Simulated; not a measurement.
A relaxed cell of SnS4 is given with its symmetry left out. The cell was found from a structure generator's guess, not taken from experiment.

The calculation used an electronic-structure code, DFT PBE, scalar-relativistic, plane waves, PAW. Cutoff 420 eV, Γ-centred mesh, Gaussian smearing, no spin polarisation.

```cif
data_structure
_symmetry_space_group_name_H-M 'P 1'
_symmetry_Int_Tables_number 1
_cell_length_a 5.4654
_cell_length_b 5.4654
_cell_length_c 5.0289
_cell_angle_alpha 90.000
_cell_angle_beta 90.000
_cell_angle_gamma 120.000
_cell_volume 130.09
loop_
_atom_site_label
_atom_site_type_symbol
_atom_site_fract_x
_atom_site_fract_y
_atom_site_fract_z
_atom_site_occupancy
Sn1 Sn 0.00000 0.00000 0.50000 1
S1 S 0.50000 0.00000 0.50000 1
S2 S 0.00000 0.50000 0.50000 1
S3 S 0.50000 0.50000 0.50000 1
S4 S 0.00000 0.00000 0.00000 1
```

Formation energies are uncorrected and refer to the elements' standard structures at the same level. The references include grey tin.

Question: Find its symmetry and describe it.

Answer: P6/mmm (No. 191). Conventional cell: a = 5.465 Å, c = 5.029 Å. Sn has 2 S at 2.51 Å and 6 S at 2.73 Å; S on a site of symmetry mmm is surrounded by 2 Sn at 2.73 Å and 4 S at 2.73 Å; S on a site of symmetry 6/mmm is surrounded by 2 Sn at 2.51 Å.

Question: What is its formation energy per atom?

Answer: +0.65 eV/atom. It can't be a ground state, since the elements alone are lower.

Question: Is it a metal?

Answer: Yes, bands cross the Fermi level on the 12×12×8 mesh.

The last run used a 12×12×8 mesh (in the run's order of axes) for its 5-atom cell and Gaussian smearing of 0.10 eV. The reference form of S is held partly by dispersion forces, which this level lacks. Symmetry constrained the relaxation, so the result can be a saddle point. Another cell of SnS4 relaxed alike, in R-3m, lies 0.62 eV/atom lower, so this cell isn't the stable form at this level.

Wall times with 5 atoms in the input, where recorded: PBE single point, 4.2 s; PBE cell relaxation (4 runs), 10 s to 4.1 min each. They ran on one thread of Arm Neoverse V2. Launch command: `dft run input.yaml --threads 1 --pin off --max-ram 2560MiB --backend cpu --events-out ev --progress --plain --runs-dir out`. This isn't a like-for-like benchmark. The hosts were shared with other jobs. The program was a development build.
